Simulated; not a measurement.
Theory: DFT PBE, scalar-relativistic, plane waves, PAW. All cells share a 420 eV cutoff and Γ-centred k meshes spaced at most about 0.3 Å⁻¹ (about 0.25 or finer for metals, 2π included). No spin polarisation in the final relaxations.

The zero of energy is the elements' standard structures at the same level (Cl₂ as a molecule); no fitted shifts are applied. The references include crystalline Br.

A relaxed structure of LuCl3 has 20.75 Å³/atom, −1.354 eV/atom against the elements, a gap of 1.07 eV on its mesh:

```
Lu Cl
1.0
     4.36221    0.00000    0.00000
     0.00000    4.36221    0.00000
     0.00000    0.00000    4.36221
Lu Cl
1 3
Direct
  0.00000 0.00000 0.00000
  0.50000 0.00000 0.50000
  0.50000 0.50000 0.00000
  0.00000 0.50000 0.50000
```

Problem. Br takes the place of Cl on the same sites, and the cell is relaxed. What changes?

Solution. LuBr3 has a = 4.684 Å: 25.70 Å³/atom, −0.82 eV/atom against the elements, no gap on its mesh. The volume per atom changes by +23.8 % and the formation energy by +0.53 eV/atom (from unrounded values). The gap closes. Covalent radii: Cl 1.02 Å, Br 1.20 Å; electronegativities 3.16 and 2.96. The cell follows the size of the atom. Around Lu lie 12 Br at 3.31 Å; Br is surrounded by 4 Lu at 3.31 Å and 8 Br at 3.31 Å.

Space group Pm-3m (No. 221). a = 4.684 Å, b = 4.684 Å, c = 4.684 Å, α = 90.00°, β = 90.00°, γ = 90.00°
```csv
atom,site,symmetry,x,y,z
Lu,1a,m-3m,0.0000,0.0000,0.0000
Br,3c,4/mm.m,0.0000,0.5000,0.5000
```

The two cells were relaxed from separate starts that ended on the same group and sites; neither need be the stable form of its compound. Kohn–Sham gaps at this level usually fall short of measured ones. The zero gap of LuBr3 Pm-3m may come from the functional, which often closes small gaps. The reference form of Br is held partly by dispersion forces, which this level lacks. Cells relaxed within their symmetry can be saddle points.

Of two of the runs behind this (PBE cell relaxation; inputs of 4 atoms), the shorter needed 6 s of wall time and the longer 53 s, on one thread of Intel Xeon at 2.5 GHz (Skylake/Cascade Lake) or Intel Xeon at 2.7 GHz. Launch command: `dft run input.yaml --threads 1 --pin off --max-ram 2560MiB --backend cpu --events-out ev --progress --plain --runs-dir out`. The hosts were shared, and the program was a development build.
